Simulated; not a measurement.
## Cs2SnBr6, a known structure type with other elements, at an estimated volume

```xyz
9
Lattice="0.0000 5.4155 5.4155 5.4155 0.0000 5.4155 5.4155 5.4155 0.0000" Properties=species:S:1:pos:R:3 pbc="T T T"
Sn    0.0000    0.0000    0.0000
Cs    2.7078    2.7078    2.7078
Cs    8.1233    8.1233    8.1233
Br    2.5453    5.4155    5.4155
Br    5.4155    2.5453    5.4155
Br    8.2857    5.4155    5.4155
Br    5.4155    8.2857    5.4155
Br    5.4155    5.4155    2.5453
Br    5.4155    5.4155    8.2857
```

The numbers come from plane-wave PAW DFT: PBEsol, no spin polarisation, 420 eV, 4×4×4 Γ-centred k points, cold occupations (width 0.0237 eV). Nothing was relaxed.

Question: Where is the largest force?

Answer: The largest is on Br4 (and as large on other atoms): 0.82 eV/Å, components (0.82, 0.00, 0.00). It makes 180° with the line to a nearest neighbour, Sn1 at 2.55 Å, pointing away from it.

Question: Which orbitals make up the band edges?

Answer: Within 0.7 eV of the edges, the states project mainly on Br p (99 %) below the gap and on Br p (55 %) and Sn s (36 %) above it.

Question: Metal or insulator? Give the gap.

Answer: The gap is 1.86 eV, direct at the points sampled.

Question: Is it stable against the elements?

Answer: -1.24 eV an atom against the elements' usual phases (free molecules for gases, crystals otherwise, with no correction for O₂ or N₂), so it is bound against them; other compounds may still compete. Relaxing would lower it.

Question: Describe some of the short contacts.

Answer: Sn–Br at 2.55 Å: least valence density 0.48 e/Å³ and ELF 0.44 there. Cs–Br at 3.83 Å: least valence density 0.05 e/Å³ and ELF 0.04 there, a closed-shell (ionic or weak) contact. These are pseudo-fields; inside the PAW spheres they differ from the all-electron ones.

Question: Is the cell too large or too small?

Answer: The pressure is 1.9 GPa (compression positive), so with the atoms held at these fractions the cell would first expand; the forces are large, so a full relaxation may end otherwise.

Question: Which element gives electrons and which takes them?

Answer: Bader charges in e: Cs +0.84, Sn +1.68, Br -0.56. In the mean Sn gives up most and Br takes most.

Origin: a known structure type with other elements, at an estimated volume, so it need not be a known compound. Caveats: no spin-orbit coupling, which can shift this gap by tenths of an eV.

It took 82 s on 1 thread of Arm Neoverse V2, on a shared host, peak memory 0.82 GiB, starting from a saved density. The time holds forces, stress, Bader, DOS, bands, ELF.
